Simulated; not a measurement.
Structure: Y₃ScO₆ on the sites of A-La2O3 (relaxed group Amm2), at its r2SCAN minimum. The symmetry is Amm2 (No. 38, orthorhombic); a = 3.649 Å, b = 8.808 Å, c = 8.325 Å in the conventional setting, 13.38 Å³ an atom. Y is surrounded by 7 O at 2.27–2.50 Å; Sc is surrounded by 4 O at 1.97–1.99 Å; O is surrounded by 2 Sc at 1.99 Å and 2 Y at 2.38 Å; O is surrounded by 1 Sc at 1.97 Å and 3 Y at 2.27–2.35 Å; O is surrounded by 4 Y at 2.27–2.34 Å; Y is surrounded by 7 O at 2.31–2.35 Å; O is surrounded by 5 Y at 2.31–2.50 Å.

```yaml
crystal:
  lattice:
    - [6.05743, 0.00000, 0.16157]
    - [0.00000, 3.64950, 0.00000]
    - [0.17990, 0.00000, 6.05693]
  atoms:
    - { symbol: Y, position: [0.85332, 0.50000, 0.31388] }
    - { symbol: Sc, position: [0.34269, 0.00000, 0.20731] }
    - { symbol: O, position: [0.24737, 0.50000, 0.30263] }
    - { symbol: O, position: [0.66812, 0.00000, 0.19792] }
    - { symbol: O, position: [0.93570, 0.50000, 0.93923] }
    - { symbol: Y, position: [0.73828, 0.00000, 0.81172] }
    - { symbol: Y, position: [0.23612, 0.50000, 0.69668] }
    - { symbol: O, position: [0.35208, 0.00000, 0.88188] }
    - { symbol: O, position: [0.61077, 0.50000, 0.61430] }
    - { symbol: O, position: [0.01554, 0.00000, 0.53446] }
```

4 runs of a plane-wave code on this cell differ in the functional (and in the settings that go with it). Levels are in eV from each run's valence top; v1 is the last filled band, c1 the first empty one.

Run A, mean stress +2.5 GPa (compression positive):
```
point     v5     v3     v1    c1    c2    c3
    Γ  -1.29  -0.40  -0.15  4.00  4.46  4.79
    Y  -0.88  -0.49  -0.14  4.08  4.67  5.06
   F₀  -0.88  -0.49  -0.12  4.09  4.67  5.06
```

Run B, mean stress -1.0 GPa (compression positive):
```
point     v5     v3     v1    c1    c2    c3
    Γ  -1.38  -0.43  -0.16  6.31  6.72  7.24
    Y  -0.94  -0.52  -0.15  6.43  7.30  7.53
   F₀  -0.94  -0.51  -0.13  6.44  7.30  7.53
```

Run C, mean stress -1.0 GPa (compression positive):
```
point     v5     v3     v1    c1    c2    c3
    Γ  -1.37  -0.43  -0.15  5.56  5.99  6.48
    Y  -0.94  -0.51  -0.15  5.68  6.53  6.77
   F₀  -0.94  -0.51  -0.13  5.68  6.52  6.77
```

Run D, mean stress 0.0 GPa (compression positive):
```
point     v5     v3     v1    c1    c2    c3
    Γ  -1.31  -0.41  -0.15  4.51  5.01  5.31
    Y  -0.90  -0.49  -0.14  4.61  5.20  5.59
   F₀  -0.91  -0.49  -0.12  4.61  5.20  5.59
```

Question: Match the runs to PBE, r2SCAN, HSE06, PBE0.

Answer: A is PBE, B is PBE0, C is HSE06, D is r2SCAN. In order of the gap: PBE 3.96, r2SCAN 4.43, HSE06 5.50, PBE0 6.25 eV. The stress vanishes for r2SCAN, which relaxed the cell.

(Calculated; spin-unpolarised; the phase may be known or hypothetical.)

The stress of a hybrid is loosely converged in these runs.

The meshes of the hybrids are coarse, so their gaps aren't converged to the digits shown.

Wall-clock times with 10 atoms in the input: PBE band structure, 20 s; r2SCAN single point, 21 s; r2SCAN relaxation, 2.2 min; PBE relaxation, 2.9 min; PBE0 single point, 5 min; HSE06 single point, 5 min. They ran on 4 threads of Arm Neoverse V1. Launch command: `dft run input.yaml --threads 4 --pin off --max-ram 6451MiB --backend cpu --events-out ev --progress --plain --runs-dir out`. This isn't a like-for-like benchmark. The hosts were shared, and the program was a development build.
